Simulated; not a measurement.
Method: DFT PBE, scalar-relativistic, plane waves, PAW. Cutoff 420 eV, Γ-centred 12×12×2 mesh (12-atom cell), Gaussian smearing of 0.10 eV, collinear spin.

Formation energies are uncorrected and count from the elements' standard states at the same level.

Question: Find a candidate hexagonal metal that holds V and 2 more elements, with a formation energy near −0.89 eV/atom and a density near 3.9 g/cm³, in a cell of 12 atoms.

Answer: VMo₃S₈, space group P-6m2 (No. 187). V has 6 S at 2.36 Å; Mo on a site of symmetry 3m has 6 S at 2.41 Å; around Mo on a site of symmetry -6m2 lie 6 S at 2.41 Å; around S on its first site lie 3 Mo at 2.41 Å; 3 more sites not described.

```
V Mo S
1.0
     3.18449    0.00000    0.00000
    -1.59224    2.75785    0.00000
     0.00000    0.00000   28.78905
V Mo S
1 3 8
Direct
  0.33333 0.66667 0.00000
  0.66667 0.33333 0.24426
  0.66667 0.33333 0.75574
  0.33333 0.66667 0.50000
  0.33333 0.66667 0.29853
  0.33333 0.66667 0.81001
  0.66667 0.33333 0.05165
  0.66667 0.33333 0.55428
  0.33333 0.66667 0.18999
  0.33333 0.66667 0.70147
  0.66667 0.33333 0.94835
  0.66667 0.33333 0.44572
```

| Quantity | Value |
| --- | --- |
| Volume per atom | 21.1 Å³ |
| Density | 3.9 g/cm³ |
| Energy over the elements | −0.89 eV/atom |
| Gap on the 12×12×2 mesh of the 12-atom cell | 0 eV (a metal) |
| Net moment per atom | 0.08 μB |
| Moment by site | V 0.8 μB |

The structure comes from a generated guess, relaxed at this level; another structure or a mixture of phases may lie lower. Other answers may fit too; this one was computed.

No dispersion correction is applied, so the spacing and binding between layers, chains or molecules are poorly described. No Hubbard U is applied to the 3d shell of V. The reference form of S is held partly by dispersion forces, which this level lacks. Another magnetic order may lie lower. Symmetry constrained the relaxation, so the result can be a saddle point. Site moments count only spheres around the atoms; the net moment includes the space between them.

Wall times with 12 atoms in the input, where recorded: PBE single point, 20 s; PBE cell relaxation (2 runs), 89 s to 6.3 min each. They ran on 4 threads of Intel Xeon at 2.7 GHz. Launch command: `dft run input.yaml --threads 4 --pin off --max-ram 8192MiB --backend cpu --events-out ev --progress --plain --runs-dir out`. Each time covers all that its run computed. The hosts were shared, so the times are rough. The program was a development build.
